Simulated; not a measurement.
The cell is Lu3PN2, ordered on the rocksalt lattice (I4/mmm) with 6 atoms a cell; cell and atoms were relaxed with r2SCAN. Around N lie 6 Lu at 2.25–2.59 Å; around Lu lie 5 N at 2.25–2.53 Å and 1 P at 2.66 Å; around Lu lie 4 P at 2.53 Å and 2 N at 2.59 Å; around P lie 6 Lu at 2.53–2.66 Å.

Space group I4/mmm (No. 139). a = 3.572 Å, b = 3.572 Å, c = 14.999 Å, α = 90.00°, β = 90.00°, γ = 90.00°

| atom | site | symmetry | x | y | z |
| --- | --- | --- | --- | --- | --- |
| N | 4e | 4mm | 0.5000 | 0.5000 | 0.3274 |
| Lu | 4e | 4mm | 0.5000 | 0.5000 | 0.1776 |
| Lu | 2a | 4/mmm | 0.0000 | 0.0000 | 0.0000 |
| P | 2b | 4/mmm | 0.5000 | 0.5000 | 0.0000 |

The questions ask for values computed with an electronic-structure code on this geometry. No magnetic order and no zero-point or thermal motion; the cell was built from a prototype and may be hypothetical.

Question: Is there a gap with PBE, and of what kind?

Answer: PBE gives no gap: the lowest nominally empty band dips 0.81 eV below the top of the last filled one (its bottom at X, the top at Γ–M (0.30 of the way from Γ)), so the cell is a metal or semimetal at this level.

Question: How does the gap change from PBE to PBE+SOC (10×10×10)?

Answer: With PBE+SOC the bands overlap by 0.77 eV (counted from 1, band 90 peaks at Γ–M (0.30 of the way from Γ) and band 91 bottoms out at X): no gap.

Question: What does r2SCAN give for the gap (10×10×10 mesh)?

Answer: With r2SCAN the bands overlap by 0.66 eV (counted from 1, band 45 peaks at Γ and band 46 bottoms out at X): no gap.

Question: What do these levels agree on?

Answer: No level opens a gap, but no hybrid is among them, and semilocal functionals can close a real gap.

Only the levels marked +SOC include spin-orbit coupling.

Timing: 5 timed runs behind this (inputs of 6 atoms) took 35 s to 3.6 min of wall time each (median 1.9 min), on 4 threads of Arm Neoverse N1. For example: PBE band structure, 35 s; r2SCAN single point, 49 s; PBE relaxation, 1.9 min; r2SCAN relaxation, 3.6 min. Launch command: `dft run input.yaml --threads 4 --pin off --max-ram 5529MiB --backend cpu --events-out ev --progress --plain --runs-dir out`. This isn't a like-for-like benchmark. The hosts were shared, so the times are rough. The program was a development build.
